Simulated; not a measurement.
Theory: DFT PBE, scalar-relativistic, plane waves, PAW. All cells share a 420 eV cutoff and Γ-centred k meshes spaced at most about 0.3 Å⁻¹ (about 0.25 or finer for metals, 2π included). No spin polarisation.

Temperature and zero-point effects are left out.

Question: Which of these relaxed structures of La₂Y₂O is the lowest in energy?
A.

Space group P3m1 (No. 156). a = 3.734 Å, b = 3.734 Å, c = 12.213 Å, α = 90.00°, β = 90.00°, γ = 120.00°
| atom | site | symmetry | x | y | z |
| --- | --- | --- | --- | --- | --- |
| La | 1a | 3m. | 0.0000 | 0.0000 | 0.5156 |
| La | 1b | 3m. | 0.3333 | 0.6667 | 0.7584 |
| Y | 1b | 3m. | 0.3333 | 0.6667 | 0.2502 |
| Y | 1a | 3m. | 0.0000 | 0.0000 | 0.0123 |
| O | 1a | 3m. | 0.0000 | 0.0000 | 0.1985 |

B.

Space group I4/mmm (No. 139). a = 5.288 Å, b = 5.288 Å, c = 9.813 Å, α = 90.00°, β = 90.00°, γ = 90.00°
| atom | site | symmetry | x | y | z |
| --- | --- | --- | --- | --- | --- |
| La | 4c | mmm. | 0.5000 | 0.0000 | 0.0000 |
| Y | 4e | 4mm | 0.5000 | 0.5000 | 0.2643 |
| O | 2a | 4/mmm | 0.0000 | 0.0000 | 0.0000 |

C.

Space group P-3m1 (No. 164). a = 3.589 Å, b = 3.589 Å, c = 12.085 Å, α = 90.00°, β = 90.00°, γ = 120.00°
```tsv
atom	site	symmetry	x	y	z
La	2d	3m.	0.3333	0.6667	0.6292
Y	2d	3m.	0.3333	0.6667	0.1093
O	1a	-3m.	0.0000	0.0000	0.0000
```

Answer: B. The next of these, A, lies 25 meV/atom higher. Counting La or Y atoms around O (for each partner element, those within 1.25 times its shortest distance or 1.15 times the sum of covalent radii, where it is the nearest in units of that sum or under 1.3): B has O 6; A has O 4; C has O 6. All come from invented guesses.

The k mesh leaves some 4 meV/atom of noise in the energy of each metallic cell. Cells relaxed within their symmetry can be saddle points. Some structure types and database cells were kept out of the candidates from the start, so a known form may be missing.
